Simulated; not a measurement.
Level of theory: DFT PBE, scalar-relativistic, plane waves, PAW. The screen uses 420 eV, coarse Γ-centred meshes (up to 0.6 Å⁻¹ on the start cell), Gaussian smearing of 0.2 eV, tolerances of 0.08 eV/Å and 0.8 GPa and 16 steps at most, with the symmetry of each start kept. No spin polarisation. Energies are free energies per atom, good to about 0.1 eV/atom between metallic cells, end volumes are rough, and groups of ends are read at 0.1 Å.

Two unrelaxed guesses for Ta4H3:

A.

```yaml
crystal:
  lattice:
    - [-3.50500, 3.50500, 3.50500]
    - [3.50500, -3.50500, 3.50500]
    - [3.50500, 3.50500, -3.50500]
  atoms:
    - { symbol: Ta, position: [0.14000, 0.14000, 0.14000] }
    - { symbol: Ta, position: [0.50000, 0.00000, 0.86000] }
    - { symbol: Ta, position: [0.86000, 0.50000, 0.00000] }
    - { symbol: Ta, position: [0.00000, 0.86000, 0.50000] }
    - { symbol: Ta, position: [0.00000, 0.36000, 0.50000] }
    - { symbol: Ta, position: [0.50000, 0.00000, 0.36000] }
    - { symbol: Ta, position: [0.36000, 0.50000, 0.00000] }
    - { symbol: Ta, position: [0.64000, 0.64000, 0.64000] }
    - { symbol: H, position: [0.12500, 0.75000, 0.87500] }
    - { symbol: H, position: [0.75000, 0.87500, 0.12500] }
    - { symbol: H, position: [0.87500, 0.12500, 0.75000] }
    - { symbol: H, position: [0.62500, 0.37500, 0.25000] }
    - { symbol: H, position: [0.25000, 0.62500, 0.37500] }
    - { symbol: H, position: [0.37500, 0.25000, 0.62500] }
```

B.

```yaml
crystal:
  lattice:
    - [4.44555, 0.00000, 0.00000]
    - [0.00000, 4.44555, 0.00000]
    - [0.00000, 0.00000, 4.44555]
  atoms:
    - { symbol: Ta, position: [0.00000, 0.00000, 0.00000] }
    - { symbol: Ta, position: [0.00000, 0.50000, 0.50000] }
    - { symbol: Ta, position: [0.50000, 0.00000, 0.50000] }
    - { symbol: Ta, position: [0.50000, 0.50000, 0.00000] }
    - { symbol: H, position: [0.50000, 0.00000, 0.00000] }
    - { symbol: H, position: [0.00000, 0.50000, 0.00000] }
    - { symbol: H, position: [0.00000, 0.00000, 0.50000] }
```

**Question.** Compare their energies before and after the relaxation.

**Answer.** As given, B is lower by 0.52 eV/atom. Relaxed, A is lower by 0.16 eV/atom, so the order turns round. A goes from I-43d at 12.3 Å³/atom to I-43d at 11.5 Å³/atom and gains 0.75 eV/atom. B goes from Pm-3m at 12.6 Å³/atom to Pm-3m at 11.3 Å³/atom and gains 0.07 eV/atom. The closest pair in A goes from Ta–H at 2.33 Å to Ta–H at 1.92 Å. The closest pair in B goes from Ta–H at 2.22 Å to Ta–H at 2.15 Å. At the end: counting H atoms around Ta (those within 1.25 times the shortest such distance or 1.15 times the sum of covalent radii; a slash parts the counts of unlike sites), A has Ta 3 and B has Ta 4/6.

These runs have no spin–orbit coupling, which can matter for Ta. With hydrogen, zero-point motion can shift such differences by 10 meV/atom or more.

Timing: of two of the runs behind this (PBE cell relaxation; inputs of 7 to 14 atoms), the shorter took 9.3 s of wall time and the longer 32 s, on one thread of Intel Xeon Platinum 8488C (Sapphire Rapids). Launch command: `dft run input.yaml --threads 1 --pin off --max-ram 2560MiB --backend cpu --events-out ev --progress --plain --runs-dir out`. The hosts were shared, and the program was a development build.
